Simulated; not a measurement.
**Structure relaxation of Pb₂Au**

Computed with DFT PBE, scalar-relativistic, plane waves, PAW.

The start puts Pb₂Au on the cubic Laves (C15) structure type (Fd-3m, No. 227), with Au in place of Mg, Pb in place of Cu, at a guessed volume.

Input of the last, converged step (default PAW datasets):

```yaml
crystal:
  lattice:
    - [0.0, 4.4870040616, 4.4870040616]
    - [4.4870040616, 0.0, 4.4870040616]
    - [4.4870040616, 4.4870040616, 0.0]
  atoms:
    - { symbol: Pb, position: [0.125, 0.125, 0.125] }
    - { symbol: Pb, position: [0.625, 0.125, 0.125] }
    - { symbol: Pb, position: [0.125, 0.125, 0.625] }
    - { symbol: Pb, position: [0.125, 0.625, 0.125] }
    - { symbol: Au, position: [0.5, 0.5, 0.5] }
    - { symbol: Au, position: [0.75, 0.75, 0.75] }
basis:
  ecutwfc: 420
kpoints:
  mp_grid: { grid: [8, 8, 8] }
hamiltonian:
  xc: pbe
scf:
  occupations: { method: gaussian, width: 0.1 }
output:
  forces: true
  stress: true
  eigenvalues: true
relax:
  adjacent_minimum: "off"
  f_tol: 0.01
  max_steps: 80
  cell: { stress_tol: 0.05 }
```

Launched as:

```bash
dft run input.yaml --threads 1 --pin off --max-ram 2560MiB --backend cpu --events-out ev --progress --plain --runs-dir out
```

It took 42 s on 1 thread of Arm Neoverse V1, with other jobs on the host, peak memory 0.56 GiB.

The program printed at the end:

```
SCF converged after 5 iterations
Free energy (F): -73921.664771 eV
Harris-Foulkes:  -73921.664771 eV  (|F-HF|=4.37e-11)
Internal energy: -73921.647321 eV  (E = F + TS)
E sigma→0 (E₀):  -73921.656046 eV
Entropy (-TS):   -0.017450 eV (-2.908 meV/atom)
Fermi energy:    10.396948 eV
--- Per-component energies (eV) ---
  E_band       = -937.770758
  E_kinetic    = 2364.378678
  E_local      = -9311.272267  (includes V_loc(G=0)·N_el)
  E_nonlocal   = 1547.921587
  E_hartree    = 3800.924598
  E_xc         = -1335.671121
  E_vxc        = -1075.239474  (∫ρ·V_xc dr)
  E_paw        = -61037.153788  (= ΣΔE_a)
  E_vpaw       = -2065.411866  (= ΣTr[D̂ρ^β])
  E_aug_tail   = 0.002937  (compensation charges beyond the density's cutoff)
  E_ewald      = -9950.777946
  E_smearing   = -0.017450  (= −TS)
  E_closure    = 0.000000  (closes the sum)
  Σ components = -73921.664771   (vs F -73921.664771, Δ=0.00e0)
--- Forces (eV/Å), atoms counted from 1 ---
  atom   1  Pb     0.00000000     0.00000000     0.00000000
  atom   2  Pb     0.00000000     0.00000000     0.00000000
  atom   3  Pb     0.00000000     0.00000000     0.00000000
  atom   4  Pb     0.00000000     0.00000000     0.00000000
  atom   5  Au     0.00000000     0.00000000     0.00000000
  atom   6  Au     0.00000000     0.00000000     0.00000000
  max |Σ_I F_I| component: 9.25e-18 eV/Å
--- Stress (GPa, compression-positive) ---
       -0.042873       0.000000       0.000000
        0.000000      -0.042873       0.000000
        0.000000       0.000000      -0.042873
  P = ⅓ Tr σ = -0.0429 GPa (-0.429 kbar)
--- Relaxed structure (1 steps of the walk, 1 accepted, 1 SCFs on fresh bases) ---
  F+E_penalty+E_count = -73921.66477078 eV   max|allowed force component| = 4.240e-18 eV/Å   (the final SCF, on the basis selected at the relaxed cell)
  cell:  # Å, volume = 180.6755 Å³
    - [0.0, 4.487004, 4.487004]
    - [4.487004, 0.0, 4.487004]
    - [4.487004, 4.487004, 0.0]
  atoms:
    - { symbol: Pb, position: [0.125, 0.125, 0.125] }
    - { symbol: Pb, position: [0.625, 0.125, 0.125] }
    - { symbol: Pb, position: [0.125, 0.125, 0.625] }
    - { symbol: Pb, position: [0.125, 0.625, 0.125] }
    - { symbol: Au, position: [0.5, 0.5, 0.5] }
    - { symbol: Au, position: [0.75, 0.75, 0.75] }
```

Absolute energies hang on the potentials; compare differences alone.

The result has space group Fd-3m (No. 227). Around Pb lie 6 Pb at 3.17 Å and 6 Au at 3.72 Å; around Au lie 12 Pb at 3.72 Å and 4 Au at 3.89 Å.

Against the elements it lies at 0.44 eV/atom. The zero of energy is the elements' standard structures at the same level; no fitted shifts are applied.

For metals, differences of a few meV/atom aren't resolved. Spin–orbit coupling is left out.

A structure relaxed within its symmetry needn't be a true minimum.